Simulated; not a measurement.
This guess for Ta2CN4 is about to be relaxed.

```xyz
14
Lattice="0.0000 4.2166 4.2166 4.2166 0.0000 4.2166 4.2166 4.2166 0.0000" Properties=species:S:1:pos:R:3 pbc="T T T"
Ta    1.0542    3.1625    3.1625
Ta    3.1625    3.1625    1.0542
Ta    3.1625    1.0542    3.1625
Ta    1.0542    1.0542    1.0542
C     4.2166    4.2166    4.2166
C     6.3249    6.3249    6.3249
N     5.1021    5.1021    3.3311
N     5.1021    3.3311    5.1021
N     3.3311    5.1021    5.1021
N     3.3311    3.3311    3.3311
N     5.4394    5.4394    7.2104
N     5.4394    7.2104    5.4394
N     7.2104    7.2104    7.2104
N     7.2104    5.4394    5.4394
```

The calculation used an electronic-structure code, DFT PBE, scalar-relativistic, plane waves, PAW. Cutoff 420 eV, Gaussian smearing, Γ-centred meshes. Cell and atoms relax first on a coarse mesh, the cell is then made exact in the group found at 0.06 to 0.08 Å, and last on a converged mesh; the steps can't lower the symmetry of their start. No spin polarisation.

A guess keeps its type if space group and coordination stay and the shape of the cell changes little (axis ratios within about 15 %, angles within 6°); the volume may change.

Q: Does it keep its structure type, or change into something else?

A: It keeps its type. The symmetry stays Fd-3m (No. 227). The volume per atom shrinks by 11.8 %, from 10.7 to 9.4 Å³. The shortest distance stays 1.53 Å (C–N). Counting neighbours within 15 % of an atom's shortest distance, the start has C 4, N 1, Ta 6 and the end C 4, N 1, Ta 6.

The last run used an 8×8×8 mesh for its 14-atom cell and Gaussian smearing of 0.10 eV. Spin–orbit coupling, which can matter for Ta, is left out. Symmetry constrained the relaxation, so the result can be a saddle point. Another cell of the same search, in Immm, lies 0.31 eV/atom lower, so this cell isn't the stable form at this level.

Wall time of the runs, where recorded: PBE single point (2 runs, 14 atoms), 14 s each; PBE cell relaxation (3 runs, 7 to 14 atoms), 14 s to 5.9 min each. They ran on one thread of Arm Neoverse V2. Launch command: `dft run input.yaml --threads 1 --pin off --max-ram 2560MiB --backend cpu --events-out ev --progress --plain --runs-dir out`. Each time covers all that its run computed. The hosts were shared, so the times are rough. The program was a development build.
